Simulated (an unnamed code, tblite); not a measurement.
## A script for SiS$_{2}$ (GFN2-xTB)

These are simulated results from tblite 0.8.0, not measurements. The cell was built from a prototype and was relaxed with r2SCAN+rVV10 in plane waves (unnamed code). Not every such cell is a known phase. All runs are without spin polarisation.

The symmetry is R-3m (No. 166, trigonal); conventional cell a = 3.282 Å, c = 17.796 Å, 18.45 Å³ an atom. Around Si lie 6 S at 2.30 Å; around S lie 3 Si at 2.30 Å.

tblite solves periodic systems at the zone centre alone, so the script builds a cluster of 3×3×1 conventional cells (81 atoms), which folds in a coarse mesh of k points.

Input script:

```python
import json
from ase import Atoms
from ase.build import make_supercell
from ase.units import Bohr, GPa, Hartree
from tblite.interface import Calculator

atoms = Atoms(['Si', 'S', 'S'],
              cell=[[1.64106058, 0.94746677, 5.93189876], [-1.64106058, 0.94746677, 5.93189876], [0.0, -1.89493353, 5.93189876]],
              scaled_positions=[[0.0, 0.0, 0.0], [0.259632146, 0.259632146, 0.259632146], [0.740367854, 0.740367854, 0.740367854]],
              pbc=True)
cluster = make_supercell(atoms, [[3, -3, 0], [0, 3, -3], [1, 1, 1]])
calc = Calculator('GFN2-xTB', cluster.numbers, cluster.positions / Bohr, lattice=cluster.cell[:] / Bohr, periodic=cluster.pbc)
calc.set('temperature', 0.02 / Hartree)
calc.set('max-iter', 150)
res = calc.singlepoint()
levels = res.get('orbital-energies') * Hartree
nv = round(res.get('orbital-occupations').sum() / 2)
cells = len(cluster) // len(atoms)
out = {'energy_per_cell': res.get('energy') * Hartree / cells, 'homo': levels[nv - 1], 'lumo': levels[nv],
       'stress': (-res.get('virial') * Hartree / cluster.get_volume() / GPa).tolist(), 'charges': res.get('charges')[:len(atoms)].tolist(), 'electrons': 2 * nv / cells}
json.dump(out, open('results.json', 'w'))
for key, value in out.items():
    print(key, value)
```

Command: `python run.py`.

The log:

```
------------------------------------------------------------
  cycle        total energy    energy error   density error
------------------------------------------------------------
      1     -209.4330899213  -2.1005876E+02   4.5981857E-01
      2     -210.6391230928  -1.2060332E+00   5.3126733E-01
      3     -224.2392266848  -1.3600104E+01   2.5774440E-01
      4     -220.6539298967   3.5852968E+00   2.5770579E-01
      5     -221.2264885486  -5.7255865E-01   2.3778743E-01
      6     -224.3855099717  -3.1590214E+00   1.7824101E-02
      7     -224.4014314149  -1.5921443E-02   8.2632654E-03
      8     -224.4004448829   9.8653202E-04   5.5830565E-03
      9     -224.4013763704  -9.3148749E-04   3.6459777E-03
     10     -224.4020263782  -6.5000782E-04   1.4104224E-03
     11     -224.4021146756  -8.8297380E-05   8.3101478E-04
     12     -224.4021438831  -2.9207501E-05   5.1636161E-04
     13     -224.4021598491  -1.5965999E-05   1.8317015E-04
     14     -224.4021611864  -1.3372729E-06   1.1723257E-04
     15     -224.4021620204  -8.3399692E-07   3.4139915E-05
     16     -224.4021620921  -7.1748843E-08   7.9737814E-07
------------------------------------------------------------

energy_per_cell -226.15903175521487
homo -11.022154782993036
lumo -7.7989929529051105
stress [[0.5821751990842455, 1.3795510292790734e-06, 6.432951703657604e-07], [1.3795510290716916e-06, 0.5821769119931826, -5.452224236844745e-07], [6.432951709576598e-07, -5.452224232245793e-07, -3.4145051558928023]]
charges [0.6342818082177123, -0.31714243078942395, -0.3171416486984234]
electrons 16.0
```

The cycle table is in hartree for the whole cluster, and the lines after it are in eV (the energy for one cell). The printed stress is in GPa and positive in compression, and the pressure is its mean diagonal.

GFN2-xTB gives a gap of 3.22 eV. On the same cell, plane-wave PBE (unnamed code, 10×10×10 k points and the special points) gives a gap of 1.20 eV and r2SCAN a gap of 1.54 eV; on shared hosts these took about 5.2 and 14 core-seconds on the 3-atom cell. Semilocal gaps usually lie below measured ones. xTB was fitted to molecules, so gaps, charges and pressures of solids can be far off, and the gap also depends on the size of the cluster.

The same script was run on cells scaled at fixed shape and fractional coordinates:

```
volume (Å³/atom)  energy (meV/atom)  pressure (GPa, positive in compression)  gap (eV)
           16.23               63.2                                    11.49      3.42
           17.34               10.3                                     4.09      3.33
           18.45                0.0                                    -0.75      3.22
           19.55               17.3                                    -3.87      3.09
           20.66               54.6                                    -6.68      2.92
```

A Birch-Murnaghan fit puts the minimum at 18.24 Å³/atom, 1.1 % below the given cell, with a bulk modulus of 72.1 GPa at fixed shape.

xTB was fitted mostly to molecules, and a small cluster samples few k points, so gaps, pressures and kinks along a curve can be far from a solid's.
